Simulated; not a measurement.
Two free-standing sheets computed with an electronic-structure code: BAs (honeycomb monolayer, relaxed with r2SCAN, a = 3.366 Å); PdS2 (1T monolayer, relaxed with r2SCAN, a = 3.513 Å). These are one-electron levels of isolated sheets against the vacuum level; interface dipoles and quasiparticle corrections are left out. Simulated, non-magnetic, generated structures, which need not be known phases.

```json
{"level": "PBE", "BAs valence top (eV)": "-4.88", "BAs conduction bottom (eV)": "-4.14", "PdS2 valence top (eV)": "-6.29", "PdS2 conduction bottom (eV)": "-5.06"}
{"level": "r2SCAN", "BAs valence top (eV)": "-5.09", "BAs conduction bottom (eV)": "-4.12", "PdS2 valence top (eV)": "-6.58", "PdS2 conduction bottom (eV)": "-5.20"}
{"level": "HSE06", "BAs valence top (eV)": "-5.19", "BAs conduction bottom (eV)": "-4.03", "PdS2 valence top (eV)": "-6.80", "PdS2 conduction bottom (eV)": "-5.01"}
{"level": "HSE06+SOC", "BAs valence top (eV)": "-5.19", "BAs conduction bottom (eV)": "-4.04", "PdS2 valence top (eV)": "-6.75", "PdS2 conduction bottom (eV)": "-5.01"}
{"level": "PBE0", "BAs valence top (eV)": "-5.49", "BAs conduction bottom (eV)": "-3.75", "PdS2 valence top (eV)": "-7.15", "PdS2 conduction bottom (eV)": "-4.72"}
```

(1) Work out the band offsets of the pair with HSE06+SOC.

(2) Which type of alignment is that, and where do carriers collect?

(3) What is the lattice mismatch?

(4) Do the edges of BAs straddle the water redox levels at pH 0, −4.44 and −5.67 eV?

Answers

(1) Valence offset: -5.19 − (-6.75) = 1.56 eV, with BAs on top. Conduction offset: |-4.04 − (-5.01)| = 0.97 eV, with PdS2 lower.

(2) Type II: holes collect in BAs and electrons in PdS2, across an interlayer gap of -5.01 − (-5.19) = 0.18 eV. The levels disagree: PBE type III, r2SCAN type III, HSE06 type II, HSE06+SOC type II, PBE0 type II.

(3) (3.513 − 3.366)/3.366 = +4.4 %, so a stack forms a moiré pattern or strains both layers.

(4) The conduction bottom, -4.04 eV, lies 0.40 eV above H⁺/H₂, and the valence top, -5.19 eV, 0.48 eV above O₂/H₂O: no.

Only the levels marked +SOC include spin-orbit coupling.

Where an edge lies off the special points, it is a point of the mesh or the k point where a search put PBE's edge or least direct gap, reused for the other functionals, whose own edges may lie a little apart; PBE's own value is read along its path and can be a few hundredths of an eV high.

The meshes of the hybrids are coarse, so their gaps aren't converged to the digits shown.

Run times: 14 timed runs behind this (inputs of 2 to 3 atoms) needed 4 s to 2.6 min of wall time each (median 20 s), on 2 threads of AMD EPYC 7R13 (Zen 3), plus one NVIDIA H100 GPU for 10 of the runs. For example: PBE band structure (2 runs), 4 to 4.6 s each on 2 threads; r2SCAN single point (2 runs), 6.4 to 9.3 s each on 2 threads; PBE relaxation (2 runs), 19 to 25 s each on one NVIDIA H100 GPU, with 2 threads; r2SCAN relaxation (2 runs), 15 to 34 s each on one NVIDIA H100 GPU, with 2 threads; PBE0 single point (2 runs), 19 to 50 s each on one NVIDIA H100 GPU, with 2 threads; HSE06 single point (2 runs), 31 to 50 s each on one NVIDIA H100 GPU, with 2 threads. The times give a sense of scale, and aren't a controlled comparison. The hosts were shared, and the program was a development build.
